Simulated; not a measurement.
Simulated. Plane-wave DFT: natural occupations of the f shells on orthogonalised atomic orbitals at the end of the run, rising, by spin; atoms or cell relaxed as the task says.

```
cell
1.0
     3.5184   -3.5184    0.0000
    -3.5184   -3.5184    0.0000
     0.0000    0.0000   -9.4122
Gd B Co
4 8 8
Direct
  0.0000 0.5000 0.5000
  0.5000 0.5000 0.0000
  0.5000 0.0000 0.5000
  0.0000 0.0000 0.0000
  0.7508 0.2529 0.2489
  0.4929 0.0024 0.1564
  0.5000 0.5000 0.6532
  0.0032 0.5139 0.1558
  0.0062 0.0098 0.3423
  0.5000 0.0000 0.8468
  0.4887 0.5049 0.3478
  0.0000 0.5000 0.8468
  0.2500 0.2500 0.7500
  0.2500 0.7500 0.2500
  0.7500 0.7500 0.7500
  0.2500 0.2500 0.2500
  0.7500 0.2500 0.7500
  0.7500 0.7500 0.2500
  0.2500 0.7500 0.7500
  0.9979 0.9949 0.6565
```

Starting moments (μB): Gd number 1 7.63, Gd number 2 7.63, Gd number 3 7.63, Gd number 4 7.63, Co number 8 3; others 0.

- cell charge: 0 e
- spin: collinear
- scf start: atoms
- lower state search: off
- functional: PBEsol
- wave cutoff: 420 eV
- k mesh: 4, 4, 2
- k shift: 0.5, 0.5, 0.5 mesh steps
- gaussian smearing: 0.05 eV
- task: relax atoms

Results:

| shell atom | shell element | shell spin | shell occupation 1 (e) | shell occupation 2 (e) | shell occupation 3 (e) | shell occupation 4 (e) | shell occupation 5 (e) | shell occupation 6 (e) | shell occupation 7 (e) |
| --- | --- | --- | --- | --- | --- | --- | --- | --- | --- |
| 1 | Gd | up | 1 | 1 | 1 | 1 | 1 | 1 | 1 |
| 1 | Gd | down | 0.01 | 0.01 | 0.02 | 0.02 | 0.02 | 0.03 | 0.04 |
| 2 | Gd | up | 1 | 1 | 1 | 1 | 1 | 1 | 1 |
| 2 | Gd | down | 0.01 | 0.01 | 0.02 | 0.02 | 0.03 | 0.03 | 0.03 |
| 3 | Gd | up | 1 | 1 | 1 | 1 | 1 | 1 | 1 |
| 3 | Gd | down | 0.01 | 0.01 | 0.02 | 0.02 | 0.02 | 0.03 | 0.04 |
| 4 | Gd | up | 1 | 1 | 1 | 1 | 1 | 1 | 1 |
| 4 | Gd | down | 0.01 | 0.01 | 0.02 | 0.02 | 0.03 | 0.03 | 0.03 |

Caveats: Gd without a U keeps its half-filled shell, but its 4f levels lie too near the Fermi level; occupations loosely converged; open f or d shells may hold a state above the lowest; the supercell is small.

Wall-clock times: PBEsol single point (20 atoms), 6 s; PBEsol cell relaxation (2 runs, 5 atoms), 29 to 32 s each; PBEsol relaxation (20 atoms), 7.2 min. They ran on 8 threads of Arm Neoverse V1. Launch command: `dft run input.yaml --threads 8 --pin off --max-ram 14336MiB --backend cpu --events-out ev --progress --plain --runs-dir out`. This isn't a like-for-like benchmark. The hosts were shared, so the times are rough. The program was a development build.
